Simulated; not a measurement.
# Yb (bcc type): a single-point run

The task is a single-point run on Yb (bcc type).

Program: an electronic-structure code. Level of theory: DFT, PBE, all-electron PAW with datasets made for the crystal, scalar-relativistic. These are calculated values, not measurements.

2 further runs of the same task are left out: 2 that didn't finish.

**1. The structure to begin with**

Symmetry: Im-3m, No. 229, cubic system. The conventional cell has a = 3.890 Å, b = 3.890 Å, c = 3.890 Å, α = 90.00°, β = 90.00°, γ = 90.00°. Yb (site symmetry m-3m) has 8 Yb at 3.37 Å as nearest neighbours.

As a file:

```xyz
1
Lattice="-1.9450 1.9450 1.9450 1.9450 -1.9450 1.9450 1.9450 1.9450 -1.9450" Properties=species:S:1:pos:R:3 pbc="T T T"
Yb    0.0000    0.0000    0.0000
```

**2. The calculation**

Input file input.yaml:

```yaml
crystal:
  lattice:
    - [-1.9449721565, 1.9449721565, 1.9449721565]
    - [1.9449721565, -1.9449721565, 1.9449721565]
    - [1.9449721565, 1.9449721565, -1.9449721565]
  atoms:
    - { symbol: Yb, position: [0.0, 0.0, 0.0] }
kpoints:
  mp_grid: { grid: [14, 14, 14] }
scf:
  occupations: { method: fixed }
  max_iter: 75
hamiltonian:
  xc: pbe
  pseudopotentials: { kind: all_electron, datasets: crystal }
output:
  forces: true
  stress: true
  eigenvalues: true
```

On the command line:

```sh
> dft run input.yaml --threads 1 --pin off --max-ram 3072MiB --backend cpu --events-out ev --progress --plain --runs-dir out
```

**Question.** How will this run end, and is anything wrong with its input?

The program finished normally, with warnings (band overlap at count, crystal datasets made, metallic iterate). Its log warns: «a fill by count may have filled part of one level: at k-index 56 the highest filled band, 15.145822 eV, and the lowest empty band, 15.145822 eV, stand 0.000e0 eV apart ...»

The suspect setting: scf.occupations.method is fixed; scf.occupations.width is missing. The risk: fixed occupations where they can't hold. It still converged here, which does not make the setting sound.

The test: set scf.occupations.method to fermi_dirac and scf.occupations.width to 0.08.

Of two timed runs behind this, the shorter took 11 s of wall time and the longer 15 s, on one thread of Arm Neoverse V1. The hosts were shared with other jobs. The program was a development build.
